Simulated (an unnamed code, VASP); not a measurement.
# AlP in VASP and in the unnamed code

```
Al P
1.0
     3.92686    0.00000    0.00000
    -1.96343    3.40076    0.00000
     0.00000    0.00000   32.60710
Al P
2 2
Direct
  0.33333 0.66667 0.46878
  0.83333 0.66667 0.53120
  0.67678 0.35357 0.45089
  0.17682 0.35364 0.54913
```

Alike in both runs: functional PBE; dispersion D3(BJ); k mesh 9 × 9 × 1; occupations gaussian, width 0.02 eV; no spin polarisation.

The unnamed code relaxed the structure, and its values are those at the end. VASP's run is a single point on that final structure, the one shown.

|  | VASP | unnamed code |
| --- | --- | --- |
| version | VASP 6.6.1 | unnamed code |
| potentials or method | VASP PAW PBE potentials, release 64 (Al, P) | scalar-relativistic, plane waves, PAW |
| plane-wave cutoff (eV) | 520 | 420 |
| valence electrons in the cell | 16 | 16 |

```tsv
	VASP	unnamed code	unnamed code less VASP
gap on the k mesh at the Fermi level (eV)	0.87	0.87	+0.002
least direct gap on the mesh (eV)	0.92	0.92	+0.001
```

The unnamed code warned: «stress_scf_threshold_loose».
